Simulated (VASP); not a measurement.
# CdSe: training a force field on the fly

CdSe, F-43m (no. 216), 64 atoms in the cell. PBE, machine-learned force field trained on the fly; PAW potentials Cd, Se (PBE set).

## Input

INCAR.step1:
```
SYSTEM = CdSe
PREC = Normal
ENCUT = 310
EDIFF = 1E-5
LREAL = Auto
ALGO = Fast
NELMIN = 4
NELM = 100
ISYM = 0
ISMEAR = 0
SIGMA = 0.05
LWAVE = .False.
LCHARG = .False.
IBRION = 0
ISIF = 2
TEBEG = 1280
POTIM = 2.0
RANDOM_SEED = 94186 0 0
MDALGO = 1
ANDERSEN_PROB = 0.1
NSW = 80
ML_LMLFF = .True.
ML_MODE = train
ML_CTIFOR = 1E-6
ML_ICRITERIA = 0
ML_NMDINT = 1
```

INCAR.step2:
```
SYSTEM = CdSe
PREC = Normal
ENCUT = 310
EDIFF = 1E-5
LREAL = Auto
ALGO = Fast
NELMIN = 4
NELM = 100
ISYM = 0
ISMEAR = 0
SIGMA = 0.05
LWAVE = .False.
LCHARG = .False.
IBRION = 0
ISIF = 2
TEBEG = 768
POTIM = 2.0
RANDOM_SEED = 121471 0 0
MDALGO = 3
LANGEVIN_GAMMA = 10 10
NSW = 1500
TEEND = 1600
ML_LMLFF = .True.
ML_MODE = train
ML_CTIFOR = 0.02
```

INCAR.step3:
```
SYSTEM = CdSe
PREC = Normal
ENCUT = 310
EDIFF = 1E-5
LREAL = Auto
ALGO = Fast
NELMIN = 4
NELM = 100
ISYM = 0
ISMEAR = 0
SIGMA = 0.05
LWAVE = .False.
LCHARG = .False.
ML_LMLFF = .True.
ML_MODE = refit
```

INCAR.step4:
```
SYSTEM = CdSe
PREC = Normal
ENCUT = 310
ISYM = 0
ISMEAR = 0
SIGMA = 0.05
LWAVE = .False.
LCHARG = .False.
ML_LMLFF = .True.
ML_MODE = run
NWRITE = 2
IBRION = -1
NSW = 0
```

INCAR.step5:
```
SYSTEM = CdSe
PREC = Normal
ENCUT = 310
EDIFF = 1E-5
LREAL = Auto
ALGO = Fast
NELMIN = 4
NELM = 100
ISYM = 0
ISMEAR = 0
SIGMA = 0.05
LWAVE = .False.
LCHARG = .False.
```

INCAR.step6:
```
SYSTEM = CdSe
PREC = Normal
ENCUT = 310
ISYM = 0
ISMEAR = 0
SIGMA = 0.05
LWAVE = .False.
LCHARG = .False.
ML_LMLFF = .True.
ML_MODE = run
NWRITE = 0
IBRION = 2
NSW = 300
EDIFFG = -2E-4
ISIF = 2
```

INCAR.step9, as INCAR.step6 but for:
```
- IBRION = 2
- NSW = 300
- EDIFFG = -2E-4
+ IBRION = 6
+ NFREE = 2
+ POTIM = 0.01
+ NSW = 1
+ PHON_LMC = .True.
+ PHON_NSTRUCT = -1
```

KPOINTS:
```
k-points
0
Gamma
  1 1 1
```

POSCAR.step1:
```
CdSe
1.0
   12.2810847944      0.0000000000      0.0000000000
    0.0000000000     12.2810847944      0.0000000000
    0.0000000000      0.0000000000     12.2810847944
Cd Se
32 32
Direct
   -0.0007579700      0.0001372300      0.0004943400
    0.0061942900     -0.0013352000      0.5065054900
   -0.0013599700      0.5009531200     -0.0015502100
    0.0113419000      0.5023551600      0.5006752400
    0.5044385400     -0.0019296000     -0.0013491200
    0.5044963100     -0.0041386600      0.5010324100
    0.4984771900      0.4938195600      0.0063083900
    0.5067637400      0.5015472400      0.5022724500
    0.0018646600      0.2521424400      0.2482583900
    0.0006344700      0.2536989100      0.7478432900
    0.0044795700      0.7496215400      0.2488275200
    0.0016667700      0.7551995300      0.7533721600
    0.5053002800      0.2477746100      0.2519113000
    0.4945400400      0.2523322700      0.7514459500
    0.4968072300      0.7474271300      0.2524009800
    0.5060270900      0.7513196400      0.7444786700
    0.2540074200      0.0034893100      0.2520949300
    0.2376268100     -0.0012546700      0.7423608100
    0.2548110500      0.4993643800      0.2417618700
    0.2471407800      0.4992018600      0.7507497600
    0.7490187500     -0.0053546100      0.2543245000
    0.7430084700      0.0015323500      0.7477081400
    0.7480406000      0.4949651800      0.2482963900
    0.7535022300      0.5001776700      0.7439694400
    0.2492937400      0.2519263000      0.0007985300
    0.2484031900      0.2545618100      0.4976453700
    0.2488838000      0.7524224900      0.0034851200
    0.2559034600      0.7522885100      0.5019440700
    0.7507993500      0.2497361100      0.0062753300
    0.7453785000      0.2469399700      0.5039172300
    0.7541519500      0.7477187500      0.0026832500
    0.7445680100      0.7476078600      0.4965802700
    0.1266761100      0.1179108500      0.3802514700
    0.1255296900      0.1324251200      0.8731046600
    0.1288304700      0.6287173100      0.3699697100
    0.1232087100      0.6243784300      0.8733165200
    0.6237615000      0.1235255700      0.3742601500
    0.6265338200      0.1297985500      0.8749651600
    0.6300474900      0.6268539300      0.3787475100
    0.6258794500      0.6216464800      0.8739748400
    0.1277062700      0.3791755500      0.1218977600
    0.1216811600      0.3758281200      0.6217177100
    0.1276263300      0.8783057500      0.1218320400
    0.1191340600      0.8739054600      0.6254141000
    0.6230254100      0.3715712300      0.1264465200
    0.6222000000      0.3697878100      0.6223100800
    0.6213183700      0.8714646400      0.1167565100
    0.6154256000      0.8835494100      0.6291764700
    0.3801858100      0.1246359500      0.1191162400
    0.3746019600      0.1295706900      0.6314699100
    0.3743728900      0.6232827000      0.1285343000
    0.3752413800      0.6260143900      0.6222441400
    0.8737514600      0.1252219200      0.1276067500
    0.8743103400      0.1293347600      0.6314536900
    0.8690784700      0.6243642900      0.1218579800
    0.8756000700      0.6218587200      0.6237981100
    0.3688252300      0.3737877200      0.3732056000
    0.3758009300      0.3717772900      0.8715719000
    0.3777331700      0.8787757200      0.3766730000
    0.3740732700      0.8751486800      0.8742381700
    0.8740282800      0.3737923400      0.3744525900
    0.8781919600      0.3753028800      0.8760967500
    0.8723105400      0.8688791600      0.3750029900
    0.8777630800      0.8722088400      0.8741520200
```

Commands (each step's output is kept before the next begins):
```
cat potpaw_PBE.64/Cd/POTCAR potpaw_PBE.64/Se/POTCAR > POTCAR
cp INCAR.step1 INCAR
cp POSCAR.step1 POSCAR
mpirun -np 8 vasp_gam > vasp.out
cp ML_ABN ../ML_AB
cp CONTCAR POSCAR
cp ../ML_AB ML_AB
cp INCAR.step2 INCAR
mpirun -np 8 vasp_gam > vasp.out
cp ML_ABN ../ML_AB
cp CONTCAR POSCAR
cp ../ML_AB ML_AB
cp INCAR.step3 INCAR
mpirun -np 8 vasp_gam > vasp.out
cp ML_FFN ../ML_FF
cp ../ML_FF ML_FF
rm ML_AB
cp INCAR.step4 INCAR
mpirun -np 8 vasp_gam > vasp.out
cp INCAR.step5 INCAR
mpirun -np 8 vasp_gam > vasp.out
cp INCAR.step6 INCAR
mpirun -np 8 vasp_gam > vasp.out
cp CONTCAR ../POSCAR.min
cp CONTCAR POSCAR
cp INCAR.step5 INCAR
mpirun -np 8 vasp_gam > vasp.out
cp INCAR.step4 INCAR
mpirun -np 8 vasp_gam > vasp.out
cp INCAR.step9 INCAR
mpirun -np 8 vasp_gam > vasp.out
cp DYNMATFULL ../DYNMATFULL
```

## Result

- Force error of the fit (eV/Å): 0.028
- Energy error of the fit (eV/atom): 0.0009
- DFT steps: 218

The training runs are MD at 768 to 1600 K, 3.2 ps in all.

Between the last frame of the training run and the structure relaxed on the force field, the force field gives 16.099 eV and DFT 15.966 eV.

So the force field is off by 0.13 eV there.

ML_LOGFILE.step1:
```
# STATUS This line describes the overall status of each step.
# STATUS
# STATUS nstep ..... MD time step or input structure counter
# STATUS state ..... One-word description of step action
# STATUS             - "accurate"  (1) : Errors are low, force field is used
# STATUS             - "threshold" (2) : Errors exceeded threshold, structure is sampled from ab initio
# STATUS             - "learning"  (3) : Stored configurations are used for training force field
# STATUS             - "critical"  (4) : Errors are high, ab initio sampling and learning is enforced
# STATUS             - "predict"   (5) : Force field is used in prediction mode only, no error checking
# STATUS             - "predfast"  (6) : Prediction mode only, no error checking, no error estimates
# STATUS             - "interval"  (7) : Errors exceeded threshold, but too close to last sampling (ML_NMDINT)
# STATUS is ........ Integer representation of above one-word description (integer in parenthesis)
# STATUS doabin .... Perform ab initio calculation (T/F)
# STATUS iff ....... Force field available (T/F, False after startup hints to possible convergence problems)
[... 34 lines left out ...]
BEEF                   77   1.16342589E-06   7.51023308E-03   2.94073664E-03   1.00000000E-06   2.42549567E-02   2.10468824E-02
BEEF                   78   1.14939516E-06   7.39347028E-03   2.92316330E-03   1.00000000E-06   2.32806260E-02   2.07446824E-02
BEEF                   79   1.16395193E-06   7.39970064E-03   2.95521046E-03   1.00000000E-06   2.33948532E-02   2.09276885E-02
BEEF                   80   1.16332967E-06   7.26952750E-03   2.96288419E-03   1.00000000E-06   2.34256844E-02   2.08276966E-02
ERR                    77   2.80622551E-04   1.46942171E-02   9.38537036E-02
ERR                    78   2.82837518E-04   1.46364962E-02   9.07746305E-02
ERR                    79   2.79465084E-04   1.48557187E-02   9.17279754E-02
ERR                    80   2.99877964E-04   1.48926285E-02   9.42179484E-02
```

ML_LOGFILE.step2:
```
# STATUS This line describes the overall status of each step.
# STATUS
# STATUS nstep ..... MD time step or input structure counter
# STATUS state ..... One-word description of step action
# STATUS             - "accurate"  (1) : Errors are low, force field is used
# STATUS             - "threshold" (2) : Errors exceeded threshold, structure is sampled from ab initio
# STATUS             - "learning"  (3) : Stored configurations are used for training force field
# STATUS             - "critical"  (4) : Errors are high, ab initio sampling and learning is enforced
# STATUS             - "predict"   (5) : Force field is used in prediction mode only, no error checking
# STATUS             - "predfast"  (6) : Prediction mode only, no error checking, no error estimates
# STATUS             - "interval"  (7) : Errors exceeded threshold, but too close to last sampling (ML_NMDINT)
# STATUS is ........ Integer representation of above one-word description (integer in parenthesis)
# STATUS doabin .... Perform ab initio calculation (T/F)
# STATUS iff ....... Force field available (T/F, False after startup hints to possible convergence problems)
[... 34 lines left out ...]
BEEF                 1497   5.23722842E-06   4.72673987E-02   1.19225303E-02   3.04107559E-02   1.54086650E-01   1.26051254E-01
BEEF                 1498   5.25912702E-06   4.81915186E-02   1.20640338E-02   3.04107559E-02   1.57952167E-01   1.29099343E-01
BEEF                 1499   5.29093848E-06   4.87453191E-02   1.21872618E-02   3.04107559E-02   1.61665211E-01   1.31953277E-01
BEEF                 1500   5.10191881E-06   3.28401211E-02   1.07034349E-02   3.06193346E-02   1.30751173E-01   1.07839189E-01
ERR                  1443   7.86563693E-04   2.81192753E-02   2.66493111E-01
ERR                  1474   8.13149777E-04   2.83387075E-02   2.67641811E-01
ERR                  1488   8.47535229E-04   2.84945583E-02   2.66357380E-01
ERR                  1500   8.83038930E-04   2.86306690E-02   2.68036549E-01
```

ML_LOGFILE.step3:
```
# STATUS This line describes the overall status of each step.
# STATUS
# STATUS nstep ..... MD time step or input structure counter
# STATUS state ..... One-word description of step action
# STATUS             - "accurate"  (1) : Errors are low, force field is used
# STATUS             - "threshold" (2) : Errors exceeded threshold, structure is sampled from ab initio
# STATUS             - "learning"  (3) : Stored configurations are used for training force field
# STATUS             - "critical"  (4) : Errors are high, ab initio sampling and learning is enforced
# STATUS             - "predict"   (5) : Force field is used in prediction mode only, no error checking
# STATUS             - "predfast"  (6) : Prediction mode only, no error checking, no error estimates
# STATUS             - "interval"  (7) : Errors exceeded threshold, but too close to last sampling (ML_NMDINT)
# STATUS is ........ Integer representation of above one-word description (integer in parenthesis)
# STATUS doabin .... Perform ab initio calculation (T/F)
# STATUS iff ....... Force field available (T/F, False after startup hints to possible convergence problems)
[... 19 lines left out ...]
# BEEF bee_max_stress ... Bayesian error estimate of stresses (max) (kB)
# BEEF bee_ave_stress ... Bayesian error estimate of stresses (average) (kB)
# BEEF              nstep       bee_energy    bee_max_force    bee_ave_force        threshold   bee_max_stress   bee_ave_stress
# BEEF                  2                3                4                5                6                7                8
# SPRSC This line shows the results of sparsification regarding the number
# SPRSC of reference structures and local reference configurations.
# SPRSC
STATUS                  0  learning  3      T      F         0         0
STATUS                  1  accurate  1      F      T         1         1
SPRSC                   0       217       217 Cd      1073      1073 Se      1023      1023
ERR                     0   8.70953634E-04   2.77410340E-02   2.54732366E-01
```

VASP 6.6.1 took 3140 s on 8 cores (Intel Xeon 6975P-C (Granite Rapids)), a shared host.
